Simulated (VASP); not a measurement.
AlCl:

```xyz
2
Lattice="0.0000 2.8486 2.8486 2.8486 0.0000 2.8486 2.8486 2.8486 0.0000" Properties=species:S:1:pos:R:3 pbc="T T T"
Al    2.8486    2.8486    2.8486
Cl    0.0000    0.0000    0.0000
```

The cell was built by a generator and needn't be a form met in nature.

| Quantity | Value |
| --- | --- |
| Program | VASP 6.6.1 |
| Task | relaxation of cell and atoms |
| Functional | LDA |
| Potentials or basis | VASP PAW LDA potentials, release 64 (Al, Cl) |
| Cutoff | 600 eV |
| k mesh | 8 × 8 × 8 |
| Occupations | fermi-dirac, width 0.05 eV |
| Spin | no spin polarisation |

At the start: pressure 2.4 GPa; volume 23.12 Å³/atom.

**Question.** How do energy, volume and symmetry change on relaxing?

**Answer.** Over 4 steps the energy falls by 12.8 meV/atom and the volume is 24.96 Å³/atom (+8.0 %); space group Fm-3m (No. 225, to 0.05 Å).

The path:
| step | energy change (eV) | largest force (eV/Å) | pressure (GPa) | volume (Å³) |
| --- | --- | --- | --- | --- |
| 1 | 0.0000 | 0.0000 | 2.37 | 46.23 |
| 2 | -0.0224 | 0.0000 | 0.75 | 48.56 |
| 3 | -0.0257 | 0.0000 | 0.05 | 49.82 |
| 4 | -0.0257 | 0.0000 | 0.02 | 49.91 |

Final structure:
```cif
data_structure
_symmetry_space_group_name_H-M 'P 1'
_symmetry_Int_Tables_number 1
_cell_length_a 4.1327
_cell_length_b 4.1327
_cell_length_c 4.1327
_cell_angle_alpha 60.000
_cell_angle_beta 60.000
_cell_angle_gamma 60.000
_cell_volume 49.91
loop_
_atom_site_label
_atom_site_type_symbol
_atom_site_fract_x
_atom_site_fract_y
_atom_site_fract_z
_atom_site_occupancy
Al1 Al 0.50000 0.50000 0.50000 1
Cl1 Cl 0.00000 0.00000 0.00000 1
```

Timing: the LDA cell relaxation behind this (2 atoms in its input) took 8.3 s (wall time) on one MPI rank of Intel Xeon 6975P-C (Granite Rapids). Launch command: `mpirun -np 1 vasp_std > vasp.out`. The host was shared, so the time is rough.
